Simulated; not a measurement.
Structure optimisation: scandium, beta-Sn type

Level of theory: DFT, PBE, plane waves (420 eV) with PAW, scalar-relativistic.

k-point mesh 11×11×8, Fermi-Dirac smearing 0.05 eV, starting moments 1.00 ×2 μB. Cell and atoms relax.

Starting structure:

```cif
data_structure
_symmetry_space_group_name_H-M 'P 1'
_symmetry_Int_Tables_number 1
_cell_length_a 4.3752
_cell_length_b 4.3752
_cell_length_c 4.3752
_cell_angle_alpha 97.454
_cell_angle_beta 97.454
_cell_angle_gamma 137.779
_cell_volume 52.50
loop_
_atom_site_label
_atom_site_type_symbol
_atom_site_fract_x
_atom_site_fract_y
_atom_site_fract_z
_atom_site_occupancy
Sc1 Sc 0.00000 0.00000 0.00000 1
Sc2 Sc 0.75000 0.25000 0.50000 1
```

Task: What cell does the relaxation end in?

Result: I4_1/amd (spin ignored) with a = 5.641 Å, c = 3.111 Å (c/a = 0.552); 24.74 Å³ per atom against 26.25 at the start (-5.7 %).

Task: How much energy does the relaxation gain?

Result: 11.8 meV per atom.

Path of the relaxation (the plane waves are chosen anew near the end, which can shift the energy a little):

```
step  E − E(final) (meV/atom)  V (Å³/atom)  P (GPa)  max force (eV/Å)
   0                    11.84       26.252    -2.36             0.000
   1                     0.09       24.668     0.19             0.000
   2                    -0.22       24.743    -0.01             0.000
   3                     0.00       24.743    -0.01             0.000
```

The k-point mesh keeps fewer symmetry operations than the starting structure has, so the cell can leave it.

Task: Which magnetic state does it end in?

Result: ferromagnetic, net 0.20 μB per atom; moments 0.14 ×2 μB.

Time and hardware: a run of the PBE relaxation behind this (2 atoms in its input) took 83 s on 2 threads of Arm Neoverse V1, with a peak memory of 0.68 GiB. Command: `dft run input.yaml --threads 2 --pin off --max-ram 6144MiB --backend cpu --events-out ev --progress --plain --runs-dir out`. The host was shared, so the time is rough. The program was a development build.
